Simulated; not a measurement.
NaSbSe₂ as one 4-atom ordering (R-3m) on the rocksalt lattice, relaxed with r2SCAN. Space group R-3m (No. 166), trigonal; conventional cell a = 4.125 Å, c = 21.061 Å, 25.86 Å³ an atom. Na has 6 Se at 3.02 Å; Sb has 6 Se at 2.90 Å; Se has 3 Sb at 2.90 Å and 3 Na at 3.02 Å.

```xyz
4
Lattice="2.0624 1.1907 7.0205 -2.0624 1.1907 7.0205 0.0000 -2.3815 7.0205" Properties=species:S:1:pos:R:3 pbc="T T T"
Na    2.0624    1.1907    7.0205
Sb    0.0000    0.0000   10.5307
Se    0.0000    0.0000    5.1568
Se    0.0000    0.0000   15.9046
```

3 runs of a plane-wave code on this cell differ in the functional (and in the settings that go with it). Levels are in eV from each run's valence top; v1 is the last filled band, c1 the first empty one.

Run A, mean stress +1.0 GPa (compression positive):

| point | v2 | v1 | c1 | c2 |
| --- | --- | --- | --- | --- |
| Γ | -1.11 | -1.11 | 0.98 | 2.07 |
| T | -1.01 | -0.27 | 0.65 | 2.04 |
| H₂ | -1.65 | -0.41 | 2.35 | 3.24 |
| L | -1.32 | -0.93 | 1.78 | 3.26 |
| S₀ | -1.65 | -0.38 | 2.59 | 2.97 |
| F | -1.25 | -1.16 | 1.78 | 2.92 |

Run B, mean stress -0.1 GPa (compression positive):

| point | v2 | v1 | c1 | c2 |
| --- | --- | --- | --- | --- |
| Γ | -1.26 | -1.26 | 1.21 | 2.19 |
| T | -1.16 | -0.24 | 0.93 | 2.17 |
| H₂ | -1.80 | -0.41 | 2.62 | 3.50 |
| L | -1.47 | -0.93 | 2.03 | 3.44 |
| S₀ | -1.81 | -0.38 | 2.85 | 3.23 |
| F | -1.40 | -1.31 | 2.05 | 3.09 |

Run C, mean stress -2.6 GPa (compression positive):

| point | v2 | v1 | c1 | c2 |
| --- | --- | --- | --- | --- |
| Γ | -1.05 | -1.05 | 0.90 | 2.04 |
| T | -0.96 | -0.28 | 0.55 | 2.01 |
| H₂ | -1.61 | -0.43 | 2.27 | 3.18 |
| L | -1.28 | -0.94 | 1.70 | 3.23 |
| S₀ | -1.61 | -0.40 | 2.52 | 2.90 |
| F | -1.20 | -1.11 | 1.69 | 2.88 |

Task: Match the runs to LDA, PBE, r2SCAN.

Result: A is PBE, B is r2SCAN, C is LDA. In order of the gap: LDA 0.55, PBE 0.65, r2SCAN 0.93 eV. The stress vanishes for r2SCAN, which relaxed the cell.

Spin-unpolarised throughout. Whether this structure exists isn't addressed.

Spin-orbit coupling is left out, which matters wherever the heavy atoms make up the band edges.

Wall time of the runs with 4 atoms in the input: LDA single point, 5.4 s; PBE band structure, 7.4 s; r2SCAN single point, 15 s; r2SCAN relaxation, 29 s; PBE relaxation, 33 s. They ran on 2 threads (processor not recorded). The times give a sense of scale, and aren't a controlled comparison. The program was a development build.
